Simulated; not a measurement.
Pressure against volume in TaAl5B

It was reached by relaxing an invented guess, and it needn't be the stable form of this composition.

Computed with DFT PBE, scalar-relativistic, plane waves, PAW. The final run on the 14-atom cell used 420 eV, a Γ-centred 12×12×2 mesh, 0.10 eV smearing and no spin polarisation.

```yaml
crystal:
  lattice:
    - [2.97287, 0.00000, 0.00000]
    - [-1.48644, 2.57458, 0.00000]
    - [0.00000, 0.00000, 28.34609]
  atoms:
    - { symbol: Ta, position: [0.00000, 0.00000, 0.43951] }
    - { symbol: Ta, position: [0.00000, 0.00000, 0.56049] }
    - { symbol: Al, position: [0.66667, 0.33333, 0.27945] }
    - { symbol: Al, position: [0.00000, 0.00000, 0.20078] }
    - { symbol: Al, position: [0.33333, 0.66667, 0.12049] }
    - { symbol: Al, position: [0.66667, 0.33333, 0.04042] }
    - { symbol: Al, position: [0.33333, 0.66667, 0.95958] }
    - { symbol: Al, position: [0.66667, 0.33333, 0.64003] }
    - { symbol: Al, position: [0.33333, 0.66667, 0.35997] }
    - { symbol: Al, position: [0.00000, 0.00000, 0.79922] }
    - { symbol: Al, position: [0.66667, 0.33333, 0.87951] }
    - { symbol: Al, position: [0.33333, 0.66667, 0.72055] }
    - { symbol: B, position: [0.33333, 0.66667, 0.50009] }
    - { symbol: B, position: [0.66667, 0.33333, 0.49991] }
```

The cell was set to several volumes, with shape and atoms relaxed at each where symmetry leaves them free. Pressure is positive in compression, and energies count from the lowest row. No row has a gap on its mesh.

```tsv
row	V (Å³/atom)	P (GPa)	ΔE (meV/atom)
1	13.637	17.47	90.5
2	14.102	?	?
3	14.567	7.32	20.1
4	15.032	3.35	4.7
5	15.497	0.00	0.0
6	15.962	-2.81	4.2
7	16.427	-5.13	15.9
8	17.047	-7.37	40.5
```

**Question.** Find B = −V·ΔP/ΔV from rows 4 and 6 and from rows 1 and 3, and from the two its slope B′ and its value B0 at zero pressure.

**Answer.** Rows 4 and 6 give −(15.032 + 15.962)/2 × (-2.81 − (3.35))/(15.962 − 15.032) = 102.6 GPa at a mean pressure of 0.27 GPa. Rows 1 and 3 give −(13.637 + 14.567)/2 × (7.32 − (17.47))/(14.567 − 13.637) = 153.9 GPa at a mean pressure of 12.39 GPa. So B′ = (153.9 − 102.6)/(12.39 − (0.27)) = 4.23 and B0 = 102.6 − 4.23 × (0.27) = 101.5 GPa. A third-order Birch–Murnaghan fit to all the energies gives B0 = 101.0 GPa and B′ = 4.8.

**Question.** Estimate the pressure and energy of row 2.

**Answer.** From row 5, V0 = 15.497 × (1 + (0.00)/101.5) = 15.497 Å³/atom. Murnaghan's form P = (B0/B′)·[(V0/V)^B′ − 1] gives (101.5/4.23) × [(15.497/14.102)^4.23 − 1] = 11.77 GPa; the computed pressure is 11.98 GPa, so the estimate is off by -0.21 GPa. The work of compression from row 3, with the mean of the two pressures, gives ΔE = 20.1 + (11.77 + 7.32)/2 × (14.567 − 14.102)/160.2 × 1000 = 47.8 meV/atom (1 eV/Å³ = 160.2 GPa); the computed value is 47.9 meV/atom.

Spin–orbit coupling, which can matter for Ta, is left out. All volumes keep the k mesh of the relaxed cell. A later test with randomly moved atoms came back to the same energy, though modes that don't fit the test's cell weren't probed.

Wall times with 14 atoms in the input, where recorded: PBE cell relaxation (2 runs), 39 to 85 s each; PBE fixed-volume relaxation (7 runs), 77 s to 3.2 min each. They ran on one thread of Intel Xeon Platinum 8488C (Sapphire Rapids). Launch command: `dft run input.yaml --threads 1 --pin off --max-ram 2560MiB --backend cpu --events-out ev --progress --plain --runs-dir out`. This isn't a like-for-like benchmark. The hosts were shared with other jobs. The program was a development build.
